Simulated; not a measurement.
Course of a relaxation: InP2

The cell of InP2 is invented: species swapped into a sheet modelled on a layer of BiTe2, with In on the Bi sites and P on the Te sites. The dimensions are guesses.

The sheet is periodic along a and b; c holds vacuum.

```xyz
3
Lattice="3.9018 0.0000 0.0000 -1.9509 3.3791 0.0000 0.0000 0.0000 18.0000" Properties=species:S:1:pos:R:3 pbc="T T F"
In    0.0000    0.0000    9.0000
P     0.0000    2.2527    7.4274
P     1.9509    1.1264   10.5726
```

Method: DFT PBE, scalar-relativistic, plane waves, PAW. Cutoff 420 eV, Gaussian smearing, Γ-centred meshes. In-plane cell and atoms relax first on a coarse mesh and then on a finer one. In metals the finer mesh still leaves noise of several meV/atom or more. The steps can't lower the symmetry of their start. No spin polarisation.

Steps on the 6×6×1 mesh (3 atoms, 9 steps). The free energy counts from the last step; the plane-wave basis is renewed at times, which shifts energy and pressure.

| step | ΔF (meV/atom) | largest force component (eV/Å) |
| --- | --- | --- |
| 1 | 81.1 | 0.840 |
| 2 | 17.5 | 0.025 |
| 3 | 12.9 | 0.076 |
| 4 | 8.3 | 0.055 |
| 5 | 5.3 | 0.068 |
| 6 | 6.3 | 0.177 |
| 7 | 0.9 | 0.049 |
| 8 | 0.7 | 0.007 |
| 9 | 0.0 | 0.007 |

The relaxed structure, after a last relaxation on the converged mesh:

```xyz
3
Lattice="4.2392 0.0000 0.0000 -2.1196 3.6712 0.0000 0.0000 0.0000 30.0905" Properties=species:S:1:pos:R:3 pbc="T T F"
In    0.0000    0.0000    9.0000
P     0.0000    2.4475    7.9822
P     2.1196    1.2237   10.0178
```

The symmetry stays p-3m1 (No. 72). The area per atom grows by 18.0 %, from 4.4 to 5.2 Å². The shortest distance goes from 2.75 Å (In–P) to 2.65 Å (In–P). The program sets the height of the box itself, so the height of the cell differs between start and end. In at height 1.02 Å has 6 P at 2.65 Å; P at height 0.00 Å has 3 In at 2.65 Å.

```json
{"Area per atom": "5.19 Å²", "Thickness between the outermost nuclei": "2.04 Å", "Energy over the elements": "+0.88 eV/atom", "Gap on the 12×12×1 mesh of the 3-atom cell": "0 eV (a metal)"}
```

Energies over the elements count from the elements' standard structures at the same level, with no fitted energy shifts. The references include black phosphorus.

The last run used Gaussian smearing of 0.10 eV. An odd number of electrons in the primitive cell allows no gap without spin; a larger cell or a magnetic state could open one. The cell is a metal run without spin; a magnetic state may lie lower. The reference form of P is held partly by dispersion forces, which this level lacks. A structure relaxed within its symmetry needn't be a true minimum. In all, the 4 runs took 2.8 min on 1 thread of Arm Neoverse V1, with other jobs on the host.
